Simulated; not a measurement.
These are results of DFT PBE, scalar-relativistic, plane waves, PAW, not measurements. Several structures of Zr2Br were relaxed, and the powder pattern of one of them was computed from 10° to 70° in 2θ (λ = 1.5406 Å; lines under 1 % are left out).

Cu Kα1 powder pattern (kinematic, no thermal factors).
2θ (°) (relative intensity): 13.10 (5), 26.84 (16), 29.98 (100), 37.99 (69), 38.33 (9), 40.02 (26), 40.67 (55), 47.13 (18), 48.85 (9), 55.32 (21), 56.62 (5), 61.59 (8), 62.54 (3), 64.21 (22), 68.41 (17), 69.08 (23)

**Question.** Which structure gives it?
A. Space group Fm-3m (No. 225), cubic, a = 6.496 Å. Zr is surrounded by 4 Br at 2.81 Å and 6 Zr at 3.25 Å; Br has 8 Zr at 2.81 Å.
B. Space group P4/mmm (No. 123), tetragonal, a = 3.255 Å, c = 6.405 Å. Around Zr lie 1 Zr at 2.86 Å, 4 Br at 2.90 Å, 4 Zr at 3.26 Å and 1 Zr at 3.54 Å; around Br lie 8 Zr at 2.90 Å and 4 Br at 3.26 Å.
C. Space group P-4m2 (No. 115), tetragonal, a = 3.318 Å, c = 6.753 Å. Around Zr lie 2 Br at 2.89 Å, 4 Zr at 3.09 Å and 4 Zr at 3.32 Å; Br is surrounded by 4 Zr at 2.89 Å and 4 Br at 3.32 Å.

**Answer.** C. Its strongest line, at 2θ = 29.98°, has d = λ/(2 sin θ) = 2.978 Å and is the (1 0 1) reflection of the conventional P-4m2 cell with a = 3.318 Å, c = 6.753 Å. The others have their strongest lines at 39.2° (A); 39.4° (B).

The cells needn't be stable.
